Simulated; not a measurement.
Method: DFT PBE, scalar-relativistic, plane waves, PAW, and for the lanthanide a 4f-in-core norm-conserving potential. Settings: cutoff 660 eV, Γ-centred meshes spaced at most about 0.3 Å⁻¹, and about 0.25 Å⁻¹ or finer for metals (2π included), Gaussian smearing. No spin polarisation.

All energies are static (0 K, no zero-point motion).

Question: Which of these relaxed structures of SrPr3Hg is the lowest in energy?
A. Space group P6/mmm (No. 191), hexagonal, a = 6.674 Å, c = 6.098 Å. Sr is surrounded by 2 Hg at 3.05 Å; Pr has 2 Hg at 3.34 Å and 4 Pr at 3.34 Å; Hg has 2 Sr at 3.05 Å and 6 Pr at 3.34 Å.
B. Space group Pm-3m (No. 221), cubic, a = 5.998 Å. Sr is surrounded by 12 Pr at 4.24 Å; around Pr lie 2 Hg at 3.00 Å, 4 Sr at 4.24 Å and 8 Pr at 4.24 Å; Hg is surrounded by 6 Pr at 3.00 Å.

Answer: B. The other, A, lies 147 meV/atom higher. Forms: B antiperovskite type, Pm-3m; A P6/mmm. Counting all near atoms (those within 1.25 times the shortest distance at each site; a plus sign parts nearer from farther groups): B has Sr 12+8, Pr 2, Hg 6; A has Sr 2, Pr 6, Hg 8. Both come from invented guesses. Even the lowest of the cells shown lies +0.12 eV/atom against the elements.

Spin–orbit coupling, which can matter for Hg, is left out. Cells relaxed within their symmetry can be saddle points. Some candidate types were left out of the draw beforehand, so a known form may be missing.

The lanthanide is trivalent by construction, without f bands, f moments or other valences. The reference runs of the other elements, and any phases without the lanthanide, used 420 eV, which shifts energies against them by under 10 meV/atom. The lanthanide's reference is the lowest of its hcp, dhcp and fcc cells.
